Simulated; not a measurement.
All numbers below come from an electronic-structure code, DFT PBE, scalar-relativistic, plane waves, PAW. All cells share a 420 eV cutoff and Γ-centred k meshes spaced at most about 0.3 Å⁻¹ (about 0.25 or finer for metals, 2π included). No spin polarisation in the final relaxations.

All energies are static (0 K, no zero-point motion). All come from trial cells, and lower structures may exist.

Question: Order these relaxed structures of InSbO₂ by energy, lowest first, with the energy over the lowest of them.
A.

```cif
data_structure
_symmetry_space_group_name_H-M 'P4/mmm'
_symmetry_Int_Tables_number 123
_cell_length_a 3.6038
_cell_length_b 3.6038
_cell_length_c 4.9553
_cell_angle_alpha 90.000
_cell_angle_beta 90.000
_cell_angle_gamma 90.000
_cell_volume 64.36
loop_
_atom_site_label
_atom_site_type_symbol
_atom_site_symmetry_multiplicity
_atom_site_Wyckoff_symbol
_atom_site_fract_x
_atom_site_fract_y
_atom_site_fract_z
_atom_site_occupancy
In1 In 1 a 0.00000 0.00000 0.00000 1
Sb1 Sb 1 d 0.50000 0.50000 0.50000 1
O1 O 1 b 0.00000 0.00000 0.50000 1
O2 O 1 c 0.50000 0.50000 0.00000 1
```

B.

```cif
data_structure
_symmetry_space_group_name_H-M 'P4/mmm'
_symmetry_Int_Tables_number 123
_cell_length_a 4.4286
_cell_length_b 4.4286
_cell_length_c 3.2524
_cell_angle_alpha 90.000
_cell_angle_beta 90.000
_cell_angle_gamma 90.000
_cell_volume 63.79
loop_
_atom_site_label
_atom_site_type_symbol
_atom_site_symmetry_multiplicity
_atom_site_Wyckoff_symbol
_atom_site_fract_x
_atom_site_fract_y
_atom_site_fract_z
_atom_site_occupancy
In1 In 1 a 0.00000 0.00000 0.00000 1
Sb1 Sb 1 d 0.50000 0.50000 0.50000 1
O1 O 2 f 0.50000 0.00000 0.00000 1
```

C.

```cif
data_structure
_symmetry_space_group_name_H-M 'P1'
_symmetry_Int_Tables_number 1
_cell_length_a 5.3112
_cell_length_b 5.9669
_cell_length_c 6.3478
_cell_angle_alpha 98.042
_cell_angle_beta 112.776
_cell_angle_gamma 99.589
_cell_volume 178.21
loop_
_atom_site_label
_atom_site_type_symbol
_atom_site_symmetry_multiplicity
_atom_site_Wyckoff_symbol
_atom_site_fract_x
_atom_site_fract_y
_atom_site_fract_z
_atom_site_occupancy
In1 In 1 a 0.94362 0.05627 0.60497 1
In2 In 1 a 0.60761 0.38502 0.43340 1
Sb1 Sb 1 a 0.49120 0.73163 0.85070 1
Sb2 Sb 1 a 0.86229 0.29081 0.11479 1
O1 O 1 a 0.35295 0.00129 0.75313 1
O2 O 1 a 0.80098 0.95307 0.14798 1
O3 O 1 a 0.20361 0.36088 0.42034 1
O4 O 1 a 0.73774 0.72103 0.67470 1
```

D.

```cif
data_structure
_symmetry_space_group_name_H-M 'R-3m:H'
_symmetry_Int_Tables_number 166
_cell_length_a 3.3483
_cell_length_b 3.3483
_cell_length_c 20.4492
_cell_angle_alpha 90.000
_cell_angle_beta 90.000
_cell_angle_gamma 120.000
_cell_volume 198.54
loop_
_atom_site_label
_atom_site_type_symbol
_atom_site_symmetry_multiplicity
_atom_site_Wyckoff_symbol
_atom_site_fract_x
_atom_site_fract_y
_atom_site_fract_z
_atom_site_occupancy
In1 In 3 b 0.66667 0.33333 0.83333 1
Sb1 Sb 3 a 0.00000 0.00000 0.00000 1
O1 O 6 c 0.33333 0.66667 0.77892 1
```

Answer: D (0 meV/atom), C (164 meV/atom), A (573 meV/atom), B (724 meV/atom). Forms: D delafossite type, R-3m; C P1; A In and Sb ordered on rock salt sites, P4/mmm; B P4/mmm. Counting O atoms around In and Sb (those within 1.25 times the shortest such distance or 1.15 times the sum of covalent radii; the shortest distance is added where it is long for a bond; a slash parts the counts of unlike sites): D has In 6, Sb 2; C has In 2, Sb 2/3; A has In 6 from 2.5 Å, Sb 6 from 2.5 Å; B has In 4, Sb 8 from 2.7 Å.

These runs have no spin–orbit coupling, which can matter for Sb. Cells relaxed within their symmetry can be saddle points. Some candidate types were left out of the draw beforehand, so a known form may be missing.

Run times: 4 of the runs behind this (PBE cell relaxation; inputs of 4 to 8 atoms) took 29 s to 4.2 min of wall time each, on one thread of AMD EPYC 9R45 (Zen 5). Launch command: `dft run input.yaml --threads 1 --pin off --max-ram 2560MiB --backend cpu --events-out ev --progress --plain --runs-dir out`. The hosts were shared, and the program was a development build.
